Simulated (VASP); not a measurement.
**MgSe in VASP 6.6.1, single-point calculation**

INCAR

```
SIGMA = 0.05
LWAVE = .FALSE.
NBANDS = 11
ISMEAR = 1
GGA = PE
EDIFF = 0.0001
LCHARG = .FALSE.
PREC = Accurate
NELM = 120
LREAL = .FALSE.
IBRION = -1
ISIF = 2
ENCUT = 520
LASPH = .TRUE.
NSW = 0
```

KPOINTS

```
KPOINTS created by Atomic Simulation Environment
0
Gamma
8 8 8
0 0 0
```

POSCAR

```
Mg Se
 1.0000000000000000
     0.0380613310000000    3.0116028164999999    3.0116028164999999
     3.0116028164999999    0.0380613310000000    3.0116028164999999
     3.0116028164999999    3.0116028164999999    0.0380613310000000
 Mg  Se
   1   1
Cartesian
  0.0065473477746719  0.0065473477746719  0.0065473477746719
  1.5087693932253281  1.5087693932253281  1.5087693932253281
```

The recommended PBE PAW datasets give the neutral cell 8 valence electrons.

Command

```
mpirun -np 1 vasp_std
```

Problem. How does this run end, and what does it give?

Solution. It converged. Results: gap between bands v and c on the k mesh 2.51 eV; least direct gap on the k mesh 2.51 eV; pressure 0.1 GPa. Band v is the last that the valence electrons fill when counted band by band, and c is the next.

OSZICAR

```
N       E                     dE             d eps       ncg     rms          rms(c)
DAV:   1     0.253664251724E+02    0.25366E+02   -0.32313E+03  1438   0.561E+02
DAV:   2    -0.594793305058E+01   -0.31314E+02   -0.29939E+02  1747   0.942E+01
DAV:   3    -0.786245051223E+01   -0.19145E+01   -0.19122E+01  1753   0.255E+01
DAV:   4    -0.787509433370E+01   -0.12644E-01   -0.12643E-01  1652   0.251E+00
DAV:   5    -0.787519940937E+01   -0.10508E-03   -0.10508E-03  1746   0.223E-01    0.297E+00
DAV:   6    -0.754669164804E+01    0.32851E+00   -0.69901E-01  1532   0.293E+00    0.179E+00
DAV:   7    -0.751238684029E+01    0.34305E-01   -0.25721E-01  1652   0.192E+00    0.101E+00
DAV:   8    -0.751795187618E+01   -0.55650E-02   -0.15010E-02  1601   0.635E-01    0.373E-01
DAV:   9    -0.751767669018E+01    0.27519E-03   -0.57396E-04  1652   0.114E-01    0.198E-01
DAV:  10    -0.751778978911E+01   -0.11310E-03   -0.57283E-04  1571   0.996E-02    0.264E-02
DAV:  11    -0.751780289387E+01   -0.13105E-04   -0.62010E-05  1580   0.312E-02
   1 F= -.75178029E+01 E0= -.75178344E+01  d E =0.943932E-04
```

On sound settings PBE gives a gap of 2.51 eV on its mesh and a pressure of 0.2 GPa for the intended cell.

Timing: the VASP run behind this (2 atoms in its input) took 24 s on one MPI rank of Intel Xeon Platinum 8488C. The host was shared, so the time is rough.
